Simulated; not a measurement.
A MoTe2 bilayer, stacking AB: a relaxation of cell and atoms (r2SCAN+rVV10). The starting cell comes from a relaxation with PBE-D3(BJ).

```yaml
crystal:
  lattice:
    - [3.5055246691, 0.0, 0.0]
    - [-1.7527623346, 3.0358734171, 0.0]
    - [0.0, 0.0, 45.5343651168]
  atoms:
    - { symbol: Mo, position: [0.3333333333, 0.6666666667, 0.2322427441] }
    - { symbol: Te, position: [0.6666666667, 0.3333333333, 0.2720356102] }
    - { symbol: Te, position: [0.6666666667, 0.3333333333, 0.1923517938] }
    - { symbol: Mo, position: [0.6666666667, 0.3333333333, 0.3827281554] }
    - { symbol: Te, position: [0.0, 0.0, 0.4225551471] }
    - { symbol: Te, position: [0.0, 0.0, 0.3428470898] }
  periodic: [true, true, false]
kpoints:
  mp_grid: { grid: [12, 12, 1] }
hamiltonian:
  xc: r2scan
  dispersion: rvv10
scf:
  occupations: { method: fermi_dirac, width: 0.02 }
relax:
  f_tol: 0.005
  cell: {}
```

The trajectory has 7 recorded frames, each with fractional positions and then forces in eV/Å along x, y and z. Some frames, the last among them, repeat a geometry solved again on a basis re-selected at its cell; pressure is positive in compression.

Step 1: energy 0.0 meV/atom from step 1, largest force component 0.267 eV/Å; a = 3.506 Å, b = 3.506 Å, c = 45.534 Å, α = 90.00°, β = 90.00°, γ = 120.00°
```
Mo 0.3333 0.6667 0.2322     0.000   0.000  -0.051
Te 0.6667 0.3333 0.2720     0.000   0.000  -0.267
Te 0.6667 0.3333 0.1924     0.000   0.000   0.122
Mo 0.6667 0.3333 0.3827     0.000   0.000   0.052
Te 0.0000 0.0000 0.4226     0.000   0.000  -0.121
Te 0.0000 0.0000 0.3428     0.000   0.000   0.265
```

Step 2 (rejected): energy +4.8 meV/atom from step 1, largest force component 0.761 eV/Å; a = 3.576 Å, b = 3.576 Å, c = 45.534 Å, α = 90.00°, β = 90.00°, γ = 120.00°
```
Mo 0.3333 0.6667 0.2298     0.000   0.000  -0.094
Te 0.6667 0.3333 0.2678     0.000   0.000   0.761
Te 0.6667 0.3333 0.1916     0.000   0.000  -0.640
Mo 0.6667 0.3333 0.3852     0.000   0.000   0.034
Te 0.0000 0.0000 0.4234     0.000   0.000   0.656
Te 0.0000 0.0000 0.3471     0.000   0.000  -0.718
```

Step 3: energy -6.8 meV/atom from step 1, largest force component 0.075 eV/Å; a = 3.534 Å, b = 3.534 Å, c = 45.534 Å, α = 90.00°, β = 90.00°, γ = 120.00°
```
Mo 0.3333 0.6667 0.2307     0.000   0.000  -0.053
Te 0.6667 0.3333 0.2700     0.000   0.000   0.058
Te 0.6667 0.3333 0.1914     0.000   0.000  -0.067
Mo 0.6667 0.3333 0.3842     0.000   0.000   0.030
Te 0.0000 0.0000 0.4235     0.000   0.000   0.075
Te 0.0000 0.0000 0.3449     0.000   0.000  -0.042
```

Step 4: energy -7.5 meV/atom from step 1, largest force component 0.085 eV/Å; a = 3.551 Å, b = 3.551 Å, c = 45.534 Å, α = 90.00°, β = 90.00°, γ = 120.00°
```
Mo 0.3333 0.6667 0.2295     0.000   0.000   0.015
Te 0.6667 0.3333 0.2690     0.000   0.000  -0.085
Te 0.6667 0.3333 0.1901     0.000   0.000   0.057
Mo 0.6667 0.3333 0.3854     0.000   0.000  -0.003
Te 0.0000 0.0000 0.4248     0.000   0.000  -0.062
Te 0.0000 0.0000 0.3459     0.000   0.000   0.078
```

Step 5: energy -7.8 meV/atom from step 1, largest force component 0.003 eV/Å; a = 3.543 Å, b = 3.543 Å, c = 45.534 Å, α = 90.00°, β = 90.00°, γ = 120.00°
```
Mo 0.3333 0.6667 0.2293     0.000   0.000   0.000
Te 0.6667 0.3333 0.2687     0.000   0.000  -0.001
Te 0.6667 0.3333 0.1899     0.000   0.000  -0.003
Mo 0.6667 0.3333 0.3856     0.000   0.000   0.003
Te 0.0000 0.0000 0.4250     0.000   0.000   0.002
Te 0.0000 0.0000 0.3462     0.000   0.000  -0.001
```

Step 6: energy -7.8 meV/atom from step 1, largest force component 0.003 eV/Å; a = 3.542 Å, b = 3.542 Å, c = 45.534 Å, α = 90.00°, β = 90.00°, γ = 120.00°
```
Mo 0.3333 0.6667 0.2292     0.000   0.000   0.000
Te 0.6667 0.3333 0.2686     0.000   0.000  -0.003
Te 0.6667 0.3333 0.1898     0.000   0.000   0.003
Mo 0.6667 0.3333 0.3858     0.000   0.000   0.001
Te 0.0000 0.0000 0.4251     0.000   0.000  -0.003
Te 0.0000 0.0000 0.3463     0.000   0.000   0.002
```

Step 7: energy -7.9 meV/atom from step 1, largest force component 0.003 eV/Å; a = 3.542 Å, b = 3.542 Å, c = 45.534 Å, α = 90.00°, β = 90.00°, γ = 120.00°
```
Mo 0.3333 0.6667 0.2292     0.000   0.000   0.000
Te 0.6667 0.3333 0.2686     0.000   0.000  -0.003
Te 0.6667 0.3333 0.1898     0.000   0.000   0.003
Mo 0.6667 0.3333 0.3858     0.000   0.000   0.001
Te 0.0000 0.0000 0.4251     0.000   0.000  -0.003
Te 0.0000 0.0000 0.3463     0.000   0.000   0.002
```

The walk took 6 steps, besides SCFs solved again on a fresh basis, and changed the area by +2.1 %. The last SCF, on a fresh basis, lies 7.9 meV an atom below the first. At the end: in-plane lattice: a = 3.542 Å, b = 3.542 Å, γ = 120.0°; thickness between the outer nuclei 10.72 Å. Mo has 6 Te at 2.72 Å; Te has 3 Mo at 2.72 Å.

Run as `dft run input.yaml --threads 4 --pin off --max-ram 5529MiB --backend cpu --events-out ev --progress --plain --runs-dir out`. It took 4.8 min on 4 threads of Arm Neoverse V2, on a shared host, load about 0.6 per core; peak host memory 2.3 GiB.

(Calculated; spin-unpolarised; the phase may be known or hypothetical.)
